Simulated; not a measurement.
## Y started on a B site and Y started on a B site, 4.42 Å apart on the ideal sites in zincblende BN, 64 atoms, charge 0

All numbers come from an electronic-structure code (PAW, plane waves, no spin–orbit coupling) at the single k point (¼, ¼, ¼) without its symmetry partners. The atoms were relaxed with PBEsol in a fixed cell; other functionals are single points on those atoms unless said otherwise. The valence top and gap of the host come from its small cell on a dense mesh, with the band extrema sought between the mesh points, lined up by the mean potential, PBEsol gap 4.30 eV, HSE06 gap 5.80 eV.

Cell: a = 7.212 Å, b = 7.212 Å, c = 7.212 Å, α = 90.00°, β = 90.00°, γ = 90.00°.

Nearest atoms after relaxation, from the placed atom (for vacancies from the middle of the vacant sites): N at 1.96 Å, N at 1.96 Å, N at 1.98 Å, N at 2.04 Å, N at 2.38 Å, B at 2.42 Å, B at 2.42 Å, B at 2.46 Å.

Chemical potentials μ are those of reference phases of the elements at zero temperature by the same functional (the usual solids, diamond for C, grey Sn, and the molecules H2, N2, O2, F2, Cl2, Br2 and S8).

```tsv
functional	E(defect) − E(host) − Σ nμ + q·E_VBM (eV)	monopole (eV)	alignment (eV)	formation energy at E_F = VBM (eV)	moment (μB)	wall time, shared host
PBEsol	19.06	0.00	0.00	19.06	0 (no spin)	38 s on NVIDIA H100 (relaxation)
```

Question: Estimate the formation energy and moment that HSE06 gives on these atoms.

Answer: 19.82 eV at E_F = VBM, moment 0 (no spin).

HSE06 one-electron levels near the gap (the ten most localised at most), from the host's valence top:

```
level (eV)  spin  filling  atoms sharing it  element of the atom with most weight
      0.01  both     2.00              12.7                                     N
      0.16  both     2.00              14.7                                     N
      0.37  both     2.00              22.2                                spread
      0.58  both     2.00              11.1                                     N
      0.77  both     2.00              13.1                                     N
      0.86  both     2.00              16.8                                     N
      1.15  both     2.00              14.5                                     N
```

All elements are taken at their own reference at once; growth conditions shift these energies, within the limits that competing phases set.

One k point and a cell of this size can leave errors of several tenths of an eV in such numbers.
